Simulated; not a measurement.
Pressure coefficients of RbAu

Space group R-3m:H (No. 166). a = 4.908 Å, b = 4.908 Å, c = 12.116 Å, α = 90.00°, β = 90.00°, γ = 120.00°
```json
{"atom": "Au", "site": "3a", "symmetry": "-3m", "x": "0.0000", "y": "0.0000", "z": "0.0000"}
{"atom": "Rb", "site": "3b", "symmetry": "-3m", "x": "0.6667", "y": "0.3333", "z": "0.8333"}
```

The runs use the primitive cell with vectors (2.454, -1.417, 4.039), (0.000, 2.834, 4.039), (-2.454, -1.417, 4.039) Å, to which the k mesh refers.

Symmetry: R-3m, No. 166, trigonal system. The conventional cell has a = 4.908 Å, b = 4.908 Å, c = 12.116 Å, α = 90.00°, β = 90.00°, γ = 120.00°. Au (site symmetry -3m) is surrounded by 6 Rb at 3.48 Å. Rb (site symmetry -3m) has 6 Au at 3.48 Å as nearest neighbours.

The cell was built from the L11 type and relaxed in the same program, and has space group R-3m; it needn't be a known or the stable phase.

Spin–orbit coupling is left out, though it moves levels of the heavy atoms by tenths of an eV or more.

All numbers below come from DFT, r2SCAN, all-electron LAPW, scalar-relativistic.

The runs use a Γ-centred 12×12×12 k mesh, Fermi–Dirac smearing of 0.05 eV, basis error target 1 meV/atom, no spin polarisation.

The cell is scaled evenly with fractional coordinates held. Semilocal gaps are too small, but their slopes carry over better.

| V/V(cell) | P (GPa) | gap on the k mesh (eV) |
| --- | --- | --- |
| 0.9405 | 0.81 | 2.377 |
| 0.9800 | 0.23 | 2.446 |
| 1.0000 | -0.01 | 2.477 |
| 1.0200 | -0.22 | 2.506 |

Question: From the rows at 0.9800 and 1.0200, what is the bulk modulus at the cell's volume?

Answer: B = −ΔP/Δln V = −[(-0.22) − (0.23)]/0.04001 = 11.2 GPa.

Question: What are the gap's volume deformation potential and pressure coefficient?

Answer: dEg/dln V = (2.506 − 2.446)/0.04001 = 1.50 eV, and dEg/dP = −(dEg/dln V)/B = -134 meV/GPa: pressure narrows the gap.

Question: Predict the row at V/V(cell) = 1.0600. How far is a linear estimate of P off?

Answer: P = -0.59 GPa, gap 2.557 eV. The linear estimate P(cell) − B ln(V/V(cell)) = -0.66 GPa misses by 0.07 GPa, since the modulus falls on expansion.

Run times: 5 timed runs behind this (inputs of 2 atoms) needed 1.8 to 2.5 min of wall time each (median 1.9 min), on one thread of Intel Xeon at 2.5 GHz (Skylake/Cascade Lake). Launch command: `dft run input.yaml --threads 1 --pin off --max-ram 2048MiB --backend cpu --events-out ev --progress --plain --runs-dir out`. The hosts were shared, and the program was a development build.
